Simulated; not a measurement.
A crystal relaxed with r2SCAN in a PAW code has space group P4/nmm:1 (No. 129) and a = 3.866 Å, c = 5.495 Å.

```
atom  site       x       y       z
   O    2a  0.5000  0.5000  0.0000
  Xx    2c  0.5000  0.0000  0.8029
   F    2c  0.5000  0.0000  0.4012
```

The r2SCAN gap is indirect, 5.46 eV (A–Z (0.51 of the way from A) to Γ), below the direct gap of 5.71 eV at Γ. The HSE06 gap is indirect, 6.45 eV (A–Z (0.51 of the way from A) to Γ), below the direct gap of 6.70 eV at Γ. Meshes: r2SCAN 6×6×6, HSE06 4×4×4. r2SCAN's ε∞ is 3.3 along x and y, 3.0 along z.

Task: Which element is Xx?
A. La
B. Y
C. Lu
D. Sc

Result: B. Xx is Y: YOF built on the PbFCl prototype. O has 4 Y at 2.22 Å; Y has 1 F at 2.21 Å and 4 O at 2.22 Å; F has 1 Y at 2.21 Å.

The calculation is spin-unpolarised, and the structure need not be a phase that has been made.

Where an edge lies off the special points, it is a point of the mesh or the k point where a search put PBE's edge or least direct gap, reused for the other functionals, whose own edges may lie a little apart.

The meshes of the hybrids are coarse, so their gaps aren't converged to the digits shown.

For a response run the program warns that the ground state's bands aren't all converged, so ε∞ carries an extra error.

Run times: 8 timed runs behind this (inputs of 6 atoms) took 2.3 to 98 s of wall time each (median 19 s), on 2 threads of AMD EPYC 7R13 (Zen 3), plus one NVIDIA H100 GPU for 3 of the runs. Of these: PBE band structure, 3.6 s on 2 threads; r2SCAN relaxation, 32 s on 2 threads. The times give a sense of scale, and aren't a controlled comparison. The hosts were shared, so the times are rough. The program was a development build.
